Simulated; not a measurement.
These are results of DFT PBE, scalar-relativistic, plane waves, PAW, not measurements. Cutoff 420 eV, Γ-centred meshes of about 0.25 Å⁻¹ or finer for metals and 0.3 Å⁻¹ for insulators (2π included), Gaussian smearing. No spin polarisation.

A search over trial structures of Be2WN3 gave this relaxed cell.

```
Be W N
1.0
     1.44408    0.83374    7.29440
    -1.44408    0.83374    7.29440
     0.00000   -1.66748    7.29440
Be W N
2 1 3
Direct
  0.29954 0.29954 0.29954
  0.70046 0.70046 0.70046
  0.50000 0.50000 0.50000
  0.00000 0.00000 0.00000
  0.22223 0.22223 0.22223
  0.77777 0.77777 0.77777
```

**Question.** Is this structure dynamically stable?

**Answer.** As far as tested, yes. The phonons at Γ show no imaginary mode. (Phonon run: 12×12×12 k mesh, Gaussian smearing of 0.10 eV.) After random moves of the atoms it relaxes back. Other q points weren't tested. The optical modes at Γ run from 162 to 976 cm⁻¹. Be is surrounded by 1 N at 1.69 Å, 3 N at 1.82 Å and 3 Be at 2.23 Å; W has 6 N at 2.06 Å and 6 W at 2.89 Å; around N on a site of symmetry -3m lie 6 Be at 1.82 Å; around N on a site of symmetry 3m lie 1 Be at 1.69 Å and 3 W at 2.06 Å.

Spin–orbit coupling, which can matter for W, is left out. Phonons of metals hang on the k mesh and the smearing.

Wall times, where recorded: PBE cell relaxation (6 atoms), 3.7 min on one thread; PBE phonon run, 24 min on 3 threads. They ran on Intel Xeon at 2.5 GHz (Skylake/Cascade Lake). Each time covers all that its run computed. The hosts were shared with other jobs. The program was a development build.
